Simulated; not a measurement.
# Sn (sc type): how the settings move a single-point run

Aim: see which settings change the result for Sn (sc type), by how much, and at what cost.

Method: reference: DFT, PBE, all-electron LAPW, scalar-relativistic.

1 further run of the same task is left out (set aside as unsound or not needed).

## (1) The structure to begin with

It takes space group P4/mmm (No. 123, tetragonal). Conventional cell: a = 3.119 Å, b = 3.119 Å, c = 3.088 Å, α = 90.00°, β = 90.00°, γ = 90.00°. Sn (site symmetry 4/mmm) is surrounded by 6 Sn at 3.09 to 3.12 Å.

Coordinates:

```
Sn
1.0
     3.11858    0.00000    0.00000
     0.00000    3.11858    0.00000
     0.00000    0.00000    3.08770
Sn
1
Cartesian
  0.0000 0.0000 0.0000
```

## (2) Reference

input.yaml

```yaml
crystal:
  lattice:
    - [3.1185783419, 0.0, 0.0]
    - [0.0, 3.1185783419, 0.0]
    - [0.0, 0.0, 3.0877013286]
  atoms:
    - { symbol: Sn, position: [0.0, 0.0, 0.0] }
kpoints:
  mp_grid: { grid: [14, 14, 14] }
scf:
  occupations: { method: fermi_dirac, width: 0.03 }
hamiltonian:
  xc: pbe
  pseudopotentials: { kind: all_electron, lapw: { basis_error: 0.001 } }
output:
  forces: true
  stress: true
  eigenvalues: true
```

Started as:

```bash
> dft run input.yaml --threads 1 --pin off --max-ram 2048MiB --backend cpu --events-out ev --progress --plain --runs-dir out
```

## (3) Changed: xc r2scan

input.yaml, as its differences from that of step 2:

```diff
@@ -12,3 +12,3 @@
 hamiltonian:
-  xc: pbe
+  xc: r2scan
   pseudopotentials: { kind: all_electron, lapw: { basis_error: 0.001 } }
```

Before running it: what results should come out? Wanted: for each run, ending; energy change; pressure; gap; force.

As calculated:

```csv
run,ending,energy change,pressure (GPa),gap (eV),force (eV/Å),cycles,time
reference,converged,-,-0.9,0.00,0.00,6,19 s
1: xc r2scan,converged,not comparable,-2.4,0.00,0.00,6,21 s
```

Residual by cycle in the longest SCF loop of each run; runs are numbered as in the table. The quantity is the density residual dr2, in eV.

```csv
cycle,reference,run 1
1,0.0107,0.0129
2,0.00609,0.0085
3,9.3e-4,0.00127
4,1.6e-5,2.9e-6
5,1.1e-7,2.7e-7
6,2.5e-9,2.9e-9
```

After a change of functional the difference of the totals has no physical meaning; the pressure goes from -0.9 to -2.4 GPa. At this fixed cell a lower pressure means that this functional prefers a smaller volume than the reference.

Timing: of two timed runs behind this, the shorter took 19 s of wall time and the longer 21 s, on one thread of Arm Neoverse V1. The hosts were shared, and the program was a development build.
